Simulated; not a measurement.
# Calculated O-17 NMR of the central transition for SiO₂ at a changed volume

Cell: an entry of the Crystallography Open Database (COD), relaxed with PBE at fixed cell and then changed (volume scaled by 0.94, ions relaxed).

```cif
data_SiO2
_symmetry_space_group_name_H-M 'P3_121'
_symmetry_Int_Tables_number 152
_cell_length_a 4.6775
_cell_length_b 4.6775
_cell_length_c 5.1963
_cell_angle_alpha 90.000
_cell_angle_beta 90.000
_cell_angle_gamma 120.000
loop_
_atom_site_label
_atom_site_type_symbol
_atom_site_symmetry_multiplicity
_atom_site_Wyckoff_symbol
_atom_site_fract_x
_atom_site_fract_y
_atom_site_fract_z
Si Si 3 b 0.4472 0.0000 0.8333
O O 6 c 0.3967 0.3012 0.7412
```

One atom of each set is listed.

All values are calculated (DFT, PBE, plane waves and PAW, scalar-relativistic, 420 eV cutoff, Γ-centred 7×7×6 k-points, Fermi–Dirac smearing 0.02 eV), not measured.

O-17 has I = 5/2 and Q = -25.58 mb (Pyykkö 2018); at 16.4 T its Larmor frequency is ν₀ = 94.7 MHz. Only the quadrupole interaction is simulated: positions count from each site's isotropic chemical shift, and J coupling is left out, as are shift anisotropy and dipolar coupling, which fast spinning averages.

Problem. Simulate the second-order pattern (fast magic-angle spinning, Gaussian broadening 0.2 kHz) of site O (2 Si at 1.61–1.62 Å, angle 131°).

Solution. The calculation gives C_Q = -5.11 MHz and η = 0.43, so ν_Q = 0.767 MHz and the centre of gravity lies at -18.6 ppm (-1.76 kHz).

(offset (kHz), height): (-4.491, 0), (-4.374, 1), (-4.257, 5), (-4.140, 8), (-4.023, 9), (-3.906, 9), (-3.790, 9), (-3.673, 10), (-3.556, 10), (-3.439, 11), (-3.322, 15), (-3.205, 27), (-3.088, 34), (-2.971, 37), (-2.854, 40), (-2.737, 44), (-2.620, 50), (-2.503, 67), (-2.386, 94), (-2.269, 96), (-2.152, 81), (-2.035, 73), (-1.918, 69), (-1.801, 69), (-1.684, 69), (-1.567, 72), (-1.450, 77), (-1.333, 89), (-1.216, 100), (-1.099, 90), (-0.982, 74), (-0.865, 65), (-0.748, 60), (-0.631, 55), (-0.515, 52), (-0.398, 48), (-0.281, 39), (-0.164, 17), (-0.047, 2), (0.070, 0)

At O V_zz runs parallel to the line that joins its two neighbours (within 1°).

At this changed cell the PBE pressure is 11 GPa.

The run behind this (9 atoms in its input) took 8.6 s on 4 threads of Intel Xeon Platinum 8488C (Sapphire Rapids), with a peak memory of 0.52 GiB. Launch command: `dft run input.yaml --threads 4 --pin off --max-ram 8192MiB --backend cpu --events-out ev --progress --plain --runs-dir out`. The host was shared, so the time is rough. The program was a development build.
